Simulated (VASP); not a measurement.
# Settings for Si: core levels, initial state

Si, Fd-3m (no. 227), 2 atoms in the cell. PBE, core levels, initial state; PAW potentials Si (PBE set). VASP 6.6.1.

Wanted: core level below the reference within 0.02 eV.

POSCAR:
```
Si
1.0
    0.0000000000      2.7218511865      2.7218511865
    2.7218511865      0.0000000000      2.7218511865
    2.7218511865      2.7218511865      0.0000000000
Si
2
Direct
    0.5000000000      0.5000000000      0.5000000000
    0.7500000000      0.7500000000      0.7500000000
```

The series start from ENCUT (eV): 400; k mesh: 10 × 10 × 10; EDIFF (eV): 1e-7; PREC: Accurate. Each series keeps the choices made before it, and each single choice may use up half of a tolerance.

## ENCUT (eV)

| ENCUT (eV) | Core level below the reference, largest deviation (eV) | SCF iterations | Time (s) |
|---|---|---|---|
| 250 | 0.013 | 13 | 2.0 |
| 350 | 0.002 | 13 | 2.1 |
| 400 | 0.002 | 13 | 3.6 |
| 450 | 0.002 | 13 | 3.7 |
| 500 | 0.001 | 13 | 3.8 |
| 650 (reference) | 0.000 | 13 | 4.4 |

Chosen: 350, the loosest value from which every tighter one stays within half of the tolerance.

## k mesh

| k mesh | Core level below the reference, largest deviation (eV) | SCF iterations | Time (s) |
|---|---|---|---|
| 4 × 4 × 4 | 0.032 | 13 | 1.6 |
| 5 × 5 × 5 | 0.013 | 13 | 1.3 |
| 7 × 7 × 7 | 0.003 | 13 | 1.7 |
| 8 × 8 × 8 | 0.001 | 13 | 1.7 |
| 10 × 10 × 10 | 0.001 | 13 | 2.1 |
| 12 × 12 × 12 | 0.000 | 13 | 3.2 |
| 15 × 15 × 15 (reference) | 0.000 | 13 | 3.8 |

Chosen: 7 × 7 × 7.

## EDIFF (eV)

| EDIFF (eV) | Core level below the reference, largest deviation (eV) | SCF iterations | Time (s) |
|---|---|---|---|
| 0.0001 | 0.001 | 10 | 1.7 |
| 1e-5 | 0.001 | 11 | 1.4 |
| 1e-6 | 0.001 | 11 | 1.4 |
| 1e-7 | 0.000 | 13 | 1.7 |
| 1e-8 (reference) | 0.000 | 13 | 1.6 |

Chosen: 0.0001.

## PREC

| PREC | Core level below the reference, largest deviation (eV) | SCF iterations | Time (s) |
|---|---|---|---|
| Accurate | 0.000 | 10 | 1.7 |
| Normal | 0.000 | 10 | 1.0 |

Chosen: Accurate; Normal would be accurate enough too and is faster here.

## All choices together

| Input | Core level below the reference, largest deviation (eV) | Time (s) |
|---|---|---|
| defaults, on a 8 × 8 × 8 mesh (naive) | 0.012 | 0.9 |
| chosen settings | 0.005 | 1.7 |
| reference settings throughout | 0.000 | 9.2 |

The tolerance is met.

Values of the reference run: Core level below the reference: 89.73, 89.73 eV below the valence top.

## The input

INCAR:
```
GGA = PE ; PREC = Accurate
ENCUT = 350 ; EDIFF = 1E-4
LREAL = False ; LASPH = True
ALGO = Normal ; NELM = 120
LWAVE = False ; LCHARG = False
ISMEAR = 0 ; SIGMA = 0.02
ICORELEVEL = 1 ; KPAR = 2
```

KPOINTS:
```
Automatic mesh
0
Gamma
  7 7 7
  0 0 0
```

Commands:
```
cat potpaw_PBE.64/Si/POTCAR > POTCAR
mpirun -np 2 vasp_std > vasp.out
```

The naive input happens to agree within the tolerance here, in 0.9 s.

Limits: Levels are depths of Si 2p below the valence top.

The chosen input took VASP 6.6.1 1.7 s on 2 cores (Intel Xeon 6975P-C (Granite Rapids)), a shared host.

## An input that fails: one k point for a small cell

It runs to its end, but against the unchanged starting input it is off by 0.477 eV in the core level below the reference.

k mesh: 10 × 10 × 10 becomes 1 × 1 × 1.

Changes against the starting input:
```
- KPAR = 2
```
